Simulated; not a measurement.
Level of theory: DFT PBE, scalar-relativistic, plane waves, PAW. All cells share a 420 eV cutoff and Γ-centred k meshes spaced at most about 0.3 Å⁻¹ (about 0.25 or finer for metals, 2π included). No spin polarisation.

All energies are static (0 K, no zero-point motion).

Compare these two cells of Sr2Ca, each relaxed at this level.

A.

```yaml
crystal:
  lattice:
    - [6.64906, 0.00000, 0.00000]
    - [-3.32453, 5.75825, 0.00000]
    - [0.00000, 0.00000, 3.94479]
  atoms:
    - { symbol: Sr, position: [0.33333, 0.66667, 0.50000] }
    - { symbol: Sr, position: [0.66667, 0.33333, 0.50000] }
    - { symbol: Ca, position: [0.00000, 0.00000, 0.00000] }
```

B.

```yaml
crystal:
  lattice:
    - [3.99280, 0.00000, 0.00000]
    - [0.00000, 3.99280, 0.00000]
    - [0.00000, 0.00000, 9.96610]
  atoms:
    - { symbol: Sr, position: [0.50000, 0.50000, 0.29785] }
    - { symbol: Sr, position: [0.50000, 0.50000, 0.70215] }
    - { symbol: Ca, position: [0.00000, 0.00000, 0.00000] }
```

Problem. Which form is favoured at zero pressure, and by what margin per atom?

Solution. A is lower, by 54 meV/atom. A has space group P6/mmm (No. 191), 50.3 Å³/atom and no gap on its mesh; B has space group P4/mmm (No. 123), 53.0 Å³/atom and no gap. Counting all near atoms (those within 1.25 times the shortest distance at each site), A has Sr 11, Ca 14 and B has Sr 9, Ca 12. The denser one is the lower, and pressure would at first widen the difference. Even the lower one lies +0.08 eV/atom against the reference forms of the elements (uncorrected), so neither is stable at this level. Both come from invented guesses.

Cells relaxed within their symmetry can be saddle points.
